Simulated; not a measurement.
**WSe2: a single-point run**

The task is a single-point run on WSe2. The structure is shown as the input types it. The cell is built on a prototype (CdCl2 type) and needn't be the phase found in nature.

Computed with an electronic-structure code (density functional or hybrid calculation with the settings of its input, plane waves (as first typed), unless a step's input says otherwise).

2 further runs of the same task are left out: 1 for a known fault of the program, 1 that didn't finish.

### 1 Starting point

The structure is trigonal, space group R-3m (No. 166). Conventional cell: a = 3.287 Å, b = 3.287 Å, c = 19.492 Å, α = 90.00°, β = 90.00°, γ = 120.00°. Around W (site symmetry -3m) lie 6 Se at 2.55 Å. Se (site symmetry 3m) has 3 W at 2.55 Å as nearest neighbours.

As a file:

```cif
data_structure
_symmetry_space_group_name_H-M 'P 1'
_symmetry_Int_Tables_number 1
_cell_length_a 6.7687
_cell_length_b 6.7687
_cell_length_c 6.7687
_cell_angle_alpha 28.101
_cell_angle_beta 28.101
_cell_angle_gamma 28.101
_cell_volume 60.78
loop_
_atom_site_label
_atom_site_type_symbol
_atom_site_fract_x
_atom_site_fract_y
_atom_site_fract_z
_atom_site_occupancy
W1 W 0.00000 0.00000 0.00000 1
Se1 Se 0.24626 0.24626 0.24626 1
Se2 Se 0.75374 0.75374 0.75374 1
```

### 2 Running it

File input.yaml:

```yaml
crystal:
  lattice:
    - [1.6433003578, 0.948759904, 6.4972669668]
    - [-1.6433003578, 0.948759904, 6.4972669668]
    - [0.0, -1.8975198079, 6.4972669668]
  atoms:
    - { symbol: W, position: [0.0, 0.0, 0.0] }
    - { symbol: Se, position: [0.2462563275, 0.2462563275, 0.2462563275] }
    - { symbol: Se, position: [0.7537436725, 0.7537436725, 0.7537436725] }
kpoints:
  mp_grid: { grid: [6, 6, 6] }
hamiltonian:
  xc: pbe
scf:
  occupations: { method: fermi_dirac, width: 0.02 }
  n_extra_bands: 4
  max_iter: 59
output:
  forces: true
  stress: true
  eigenvalues: true
basis:
  ecutrho_ratio: 2
```

Run with:

```
$ dft run input.yaml --threads 4 --pin off --max-ram 3686MiB --backend cpu --events-out ev --progress --plain --runs-dir out
```

What happens when this is run?

The run converged and reported no error, with warnings (cutoff below recommended). Its log warns: «basis.ecutrho_ratio = 2 (ecutrho = 840 eV) is below the records' recommended 1680 eV»

Look at the input: basis.ecutrho_ratio is 2. The density cutoff must be at least four times the energy cutoff of the waves.

Run again and compare: delete basis.ecutrho_ratio (the default then holds).

Timing: of two timed runs behind this (inputs of 3 atoms), the shorter took 1.6 s of wall time and the longer 2 s, on 4 threads of Arm Neoverse N1. Of these: PBE single point, 1.6 s. The hosts were shared, so the times are rough. The program was a development build.
